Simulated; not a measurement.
Elements on the sites of an ideal bcc lattice, at a guessed lattice constant:

```
Cu Ga W Au
1.0
     6.38578    0.00000    0.00000
     0.00000    6.38578    0.00000
     0.00000    0.00000    6.38578
Cu Ga W Au
4 4 4 4
Cartesian
  0.0000 0.0000 3.1929
  3.1929 3.1929 0.0000
  4.7893 1.5964 1.5964
  4.7893 4.7893 1.5964
  0.0000 0.0000 0.0000
  0.0000 3.1929 0.0000
  1.5964 4.7893 1.5964
  1.5964 4.7893 4.7893
  0.0000 3.1929 3.1929
  3.1929 3.1929 3.1929
  4.7893 1.5964 4.7893
  4.7893 4.7893 4.7893
  3.1929 0.0000 0.0000
  1.5964 1.5964 1.5964
  3.1929 0.0000 3.1929
  1.5964 1.5964 4.7893
```

Cell and atoms were relaxed without symmetry on coarser meshes and computed once more. Theory: DFT PBE, scalar-relativistic, plane waves, PAW.

Cutoff 420 eV; k points 6×5×5 on the computed 16-atom cell (Γ-centred); Gaussian smearing, width 0.10 eV; no spin polarisation.

The relaxation ran on 2×2×2 (shifted) and then 4×4×3 k points with a smearing of 0.1 eV, from sites shaken by 0.02 Å.

Problem. What does the relaxation give?

Solution. A volume of 15.64 Å³/atom and no gap on the mesh. It lies 0.13 eV/atom above the elements' standard states (static lattices, no corrections for gases). The atoms leave their sites by 0.23 Å (root mean square) and 0.32 Å at most, and the cell stretches by up to 12.9 % at fixed volume, so the lattice hasn't survived.

```xyz
16
Lattice="5.8467 -0.0794 -0.0206 -0.0787 6.0194 -0.0180 -0.0212 -0.0162 7.1114" Properties=species:S:1:pos:R:3 pbc="T T T"
Cu    5.7966   -0.0156    3.3418
Cu    2.9304    3.0082    6.9403
Cu    4.3236    1.7192    1.6977
Cu    4.4985    4.2655    1.7862
Ga    5.6628   -0.0453    0.1871
Ga    5.6262    2.9250    6.9882
Ga    1.3634    4.3419    1.8715
Ga    1.4672    4.6162    5.2386
W     5.7531    2.8978    3.7289
W     2.9616    2.9352    3.7125
W     4.2981    1.3660    5.2532
W     4.4040    4.5286    5.2110
Au    2.8436    5.7549    0.1986
Au    1.3459    1.6759    1.6437
Au    2.9347    5.9675    3.2293
Au    1.3933    1.2921    5.4239
```

The final mesh leaves forces up to 0.10 eV/Å and stresses up to 0.2 GPa: the relaxation ran on a coarser mesh, so the cell's shape, its bonds and its energy belong partly to that mesh.

Spin-orbit coupling is left out, which matters for the bands of heavy elements.

Cost: 2 runs of about 18 core-minutes in all (earlier runs that led there not counted), on Arm Neoverse V1 (shared hosts).